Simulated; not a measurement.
**Zincblende AlP, cell of 2 atoms**

Aim: the perfect cell at several levels of theory (PBEsol, HSE06 and r²SCAN), as the reference that defects and stacks are counted from.

Method: density functional theory, PAW datasets, plane waves.

**1. The starting cell**

2 atoms (1 Al, 1 P); a = 3.868 Å, b = 3.868 Å, c = 3.868 Å, α = 60.00°, β = 60.00°, γ = 60.00°.

Plan of the steps: (2) PBEsol single point at a 8×8×8 mesh, on 1 × NVIDIA GB300 with 8 threads of Arm Neoverse-V2; (3) HSE06 single point at a 8×8×8 mesh, on 1 × NVIDIA GB300 with 8 threads of Arm Neoverse-V2; (4) r²SCAN single point at a 8×8×8 mesh, on 1 × NVIDIA GB300 with 8 threads of Arm Neoverse-V2.

Structure file:

```
Al P
1.0
     0.00000    2.73500    2.73500
     2.73500    0.00000    2.73500
     2.73500    2.73500    0.00000
Al P
1 1
Direct
  0.00000 0.00000 0.00000
  0.25000 0.25000 0.25000
```

**2. PBEsol single point**

The input, in.yaml:

```yaml
crystal:
  lattice:
    - [0.000000, 2.735000, 2.735000]
    - [2.735000, 0.000000, 2.735000]
    - [2.735000, 2.735000, 0.000000]
  atoms:
    - { symbol: Al, position: [0.000000, 0.000000, 0.000000] }
    - { symbol: P, position: [0.250000, 0.250000, 0.250000] }
kpoints:
  mp_grid: { grid: [8, 8, 8] }
  band_path: { path: [VBM, CBM], npoints: 2 }
hamiltonian:
  xc: pbesol
scf:
  occupations: { method: fermi_dirac, width: 0.01 }
output:
  forces: true
  eigenvalues: true
  stress: true
  populations: true
```

**3. HSE06 single point**

in.yaml, as its differences from that of step 2:

```diff
@@ -12,3 +12,3 @@
 hamiltonian:
-  xc: pbesol
+  xc: hse06
 scf:
@@ -18,3 +18,2 @@
   eigenvalues: true
-  stress: true
   populations: true
```

**4. r²SCAN single point**

in.yaml, as its differences from that of step 3:

```diff
@@ -12,3 +12,3 @@
 hamiltonian:
-  xc: hse06
+  xc: r2scan
 scf:
```

Q: Predict the outcome of this session. Wanted: for each run, top filled to lowest empty; gap over the zone; energy; pressure.

**Answer**, as computed:

```
 level         time  top filled to lowest empty (eV)  gap over the zone (eV)  energy (eV/atom)  pressure (GPa)
PBEsol  3.2 s (GPU)                             1.45                    1.45         -632.8672            0.03
 HSE06   52 s (GPU)                             2.28                    2.28         -647.7231               -
r²SCAN  2.3 s (GPU)                             1.92                    1.92         -650.5330               -
```

**In words.** At the same k points, PBEsol gives a spacing 0.82 eV smaller and r²SCAN gives a spacing 0.36 eV smaller than the 2.28 eV of HSE06. A measured gap of AlP is 2.45 eV (300 K; a printed reference work, monograph); the PBEsol 1.45 eV misses it by -40.7 %. 3 values of this kind are on record (2.45 to 3.62 eV); this one was drawn at random among those near their median. Other levels miss it by -7 % (HSE06), -22 % (r²SCAN). The calculated gaps hold no lattice vibrations or excitons. The HSE06 single point took about 16 times as long as the PBEsol one on the same kind of device.

**Sources of the measured values.**

From a printed reference work, monograph, for a bulk crystal of AlP at 300 K: band gap 2.45 eV.
